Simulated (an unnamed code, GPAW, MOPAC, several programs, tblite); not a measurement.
**Many methods on one cell: GeH (chair-type functionalised monolayer)**

GeH (chair-type functionalised monolayer), relaxed with r2SCAN in the unnamed code, was computed with several methods. In-plane lattice: a = 4.012 Å, b = 4.012 Å, γ = 120.0°; thickness between the outer nuclei 3.80 Å. Ge has 1 H at 1.53 Å and 3 Ge at 2.43 Å; H has 1 Ge at 1.53 Å. No spin polarisation and no zero-point or thermal motion; the cell was built from a prototype and may be hypothetical.

```cif
data_structure
_symmetry_space_group_name_H-M 'P 1'
_symmetry_Int_Tables_number 1
_cell_length_a 4.0118
_cell_length_b 4.0118
_cell_length_c 31.3716
_cell_angle_alpha 90.000
_cell_angle_beta 90.000
_cell_angle_gamma 120.000
_cell_volume 437.27
loop_
_atom_site_label
_atom_site_type_symbol
_atom_site_fract_x
_atom_site_fract_y
_atom_site_fract_z
_atom_site_occupancy
Ge1 Ge 0.33333 0.66667 0.33046 1
Ge2 Ge 0.66667 0.33333 0.30706 1
H1 H 0.33333 0.66667 0.37938 1
H2 H 0.66667 0.33333 0.25814 1
```
Two periodic directions, a and b.

Gaps and times are for a single point on this cell. Times are rough, from shared hosts (Arm Neoverse V1), and each method has its own mesh and cell size. PM6 (MOPAC), PM7 (MOPAC), GFN1-xTB (tblite), GFN2-xTB (tblite) treat a cluster of cells at its zone centre, which samples few k points: where these miss a band edge, the gap comes out too large for that reason alone. Gaps from k meshes are read at a limited set of points (mesh, symmetry points, PBE's band edges), so each method's own least gap may be somewhat smaller. xTB and the PM methods were fitted mostly to molecules, and can miss a solid's gap by electronvolts. Minimal bases can be far off for gaps. GLLB-SC's gap includes the derivative discontinuity. d marks a direct gap, i an indirect one (no mark: not told apart), a dash a value that wasn't computed or didn't pass its checks.

```csv
method,kind,gap (eV),atoms computed,processor time
PM6 (MOPAC),semi-empirical,6.57,36,
PM7 (MOPAC),semi-empirical,4.65,36,
GFN1-xTB (tblite),tight binding,1.44,36,
GFN2-xTB (tblite),tight binding,1.31,36,
light PBE (260 eV and a coarse mesh),light plane-wave,1.20 d,4,3 s
PBE/single zeta (GPAW),small basis,1.40 d,4,
PBE,semilocal,1.22 d,4,12 s
r2SCAN,semilocal,1.55 d,4,39 s
GLLB-SC (GPAW),model potential,1.91,4,
```

Against r2SCAN (1.55 eV) and with closed or daggered gaps left aside, the nearest gap at the points sampled is that of GFN1-xTB (tblite) (-0.11 eV) and the farthest that of PM6 (MOPAC) (+5.02 eV). r2SCAN is only a yardstick of convenience: semilocal gaps usually lie below measured ones, which GLLB-SC and hybrids aim to mend.

Spin-orbit coupling is left out.
